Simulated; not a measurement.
Theory: DFT PBE, scalar-relativistic, plane waves, PAW. All cells share a 420 eV cutoff and Γ-centred k meshes spaced at most about 0.3 Å⁻¹ (about 0.25 or finer for metals, 2π included). No spin polarisation.

All energies are static (0 K, no zero-point motion).

Two forms of RbLa2Cl2 were relaxed alike.

A. Space group P-3m1 (No. 164), trigonal, a = 4.888 Å, c = 10.454 Å. Rb has 6 Cl at 4.55 Å, 6 La at 4.88 Å and 6 Rb at 4.89 Å; La has 4 Cl at 2.85–2.91 Å, 3 La at 3.77 Å, 3 Rb at 4.88 Å and 6 La at 4.89 Å; Cl is surrounded by 4 La at 2.85–2.91 Å, 3 Cl at 4.36 Å and 3 Rb at 4.55 Å.

B. Space group I4/mmm (No. 139), tetragonal, a = 4.673 Å, c = 15.960 Å. Rb is surrounded by 8 Cl at 3.80 Å and 8 La at 4.62 Å; La has 4 Cl at 3.15 Å, 4 La at 3.30 Å and 4 Rb at 4.62 Å; Cl is surrounded by 4 La at 3.15 Å, 1 Cl at 3.75 Å and 4 Rb at 3.80 Å.

Question: Which would you expect to be lower, and how large is the difference?

Answer: B is lower, by 76 meV/atom. A has space group P-3m1 (No. 164), 43.3 Å³/atom and no gap on its mesh; B has space group I4/mmm (No. 139), 34.9 Å³/atom and no gap. Counting Cl atoms around La and Rb (those within 1.25 times the shortest such distance or 1.15 times the sum of covalent radii; the shortest distance is added where it is long for a bond), A has Rb 6 from 4.5 Å, La 4 and B has Rb 8 from 3.8 Å, La 4. The denser one is the lower, and pressure would at first widen the difference. Both come from invented guesses. The lowest form computed isn't among them: it has space group I4/mmm (No. 139), 36.6 Å³/atom and lies 93 meV/atom below the best shown.

In P-3m1, I4/mmm an odd number of electrons in the primitive cell allows no gap without spin; a larger cell or a magnetic state could open one. A magnetic state wasn't ruled out in cells without spin, among them P-3m1, I4/mmm. Cells relaxed within their symmetry can be saddle points. Some candidate types were left out of the draw beforehand, so a known form may be missing.
